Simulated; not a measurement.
# Ge3N4 at a changed volume: 14N nuclear quadrupole resonance

Cell: an entry of the Crystallography Open Database (COD), relaxed with PBE at fixed cell and then changed (volume scaled by 1.02, ions relaxed).

Space group I-43d (No. 220); a = 6.9107 Å.

```csv
site,Wyckoff,site symmetry,x,y,z
Ge,12b,-4..,0.3750,0.5000,0.7500
N,16c,.3.,0.2776,0.2776,0.2776
```

One atom of each set is listed; the run and its k-mesh use a cell of 14 atoms with edges of 5.98, 5.98, 5.98 Å.

Level of theory: DFT, PBE, plane waves and PAW, scalar-relativistic, 420 eV cutoff, Γ-centred 6×6×6 k-points, Fermi–Dirac smearing 0.02 eV.

14N: I = 1, Q = 20.44 mb (year-2017 value). Static lattice, zero field.

**Question.** The simulated lines lie at 3.29 MHz. What are |C_Q|, η and |V_zz| at N?

**Answer.** For I = 1 the lines are ν± = (3/4)|C_Q|(1 ± η/3) and ν₀ = |C_Q|η/2. Here |C_Q| = 4.39 MHz, η = 0.00 and |V_zz| = 8.87 × 10²¹ V/m². The calculation gives V_zz negative; the lines don't show the sign. The site has 3 Ge at 1.87 Å.

An axis of threefold or higher order runs through N, so V_zz lies along it and η is zero.

The run behind this (14 atoms in its input) needed 11 s on 4 threads of Arm Neoverse V1, with a peak memory of 0.73 GiB. The command was `dft run input.yaml --threads 4 --pin off --max-ram 8192MiB --backend cpu --events-out ev --progress --plain --runs-dir out`. The host was shared, so the time is rough. The program was a development build.
